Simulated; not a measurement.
Structure: an ordered 8-atom cell of Y₃AlN₄ on the wurtzite lattice (P3m1), at its r2SCAN minimum. Space group P3m1 (No. 156), trigonal; conventional cell a = 3.700 Å, c = 10.944 Å, 16.21 Å³ an atom. Al is surrounded by 4 N at 1.84–2.17 Å; Y is surrounded by 4 N at 2.23–2.30 Å; Y is surrounded by 5 N at 2.20–2.74 Å; Y is surrounded by 4 N at 2.23–2.31 Å; N is surrounded by 1 Al at 1.84 Å and 3 Y at 2.20 Å; N is surrounded by 4 Y at 2.23–2.30 Å; N is surrounded by 4 Y at 2.23–2.31 Å; N is surrounded by 3 Al at 2.17 Å and 2 Y at 2.31–2.74 Å.

The questions ask for values computed with an electronic-structure code on this geometry. Simulation only: non-magnetic, and no claim that this is the phase found in nature.

Given (12×12×2 mesh): The PBE gap is indirect, 1.63 eV (L to Γ), below the direct gap of 2.18 eV at Γ.

Q: What does r2SCAN give for the gap (12×12×2 mesh)?

A: r2SCAN gives an indirect gap of 2.01 eV, from L to Γ; the least direct gap is 2.59 eV at Γ. The gap differs by +0.38 eV from PBE's.

Q: What does HSE06 give for the gap (6×6×2 mesh)?

A: With HSE06 the valence top lies at L and the conduction bottom at Γ, 2.63 eV higher; the smallest vertical gap, at Γ, is 3.22 eV. The gap differs by +1.00 eV from PBE's.

Q: What are ε∞ and the Born charges with r2SCAN?

A: The electronic dielectric tensor ε∞ is 5.80 along x and y, 5.69 along z. Born charges, averaged over directions: Al +2.74, Y +2.90 to +3.31, N -3.12 to -2.78 e.

Q: What do these levels agree on?

A: r2SCAN covers 39 % of the step from PBE to HSE06, while HSE06 needs about 9 times r2SCAN's rough cost (on a coarser mesh). Among these functionals the gap stays indirect.

Timing: 8 timed runs behind this (inputs of 8 atoms) needed 10 s to 3.5 min of wall time each (median 51 s), on 4 threads of Arm Neoverse V1. For example: PBE band structure, 10 s; r2SCAN single point, 12 s; r2SCAN relaxation, 47 s; PBE relaxation, 56 s; HSE06 single point, 1.8 min. Launch command: `dft run input.yaml --threads 4 --pin off --max-ram 6451MiB --backend cpu --events-out ev --progress --plain --runs-dir out`. Each time covers all that its run computed. The hosts were shared, and the program was a development build.
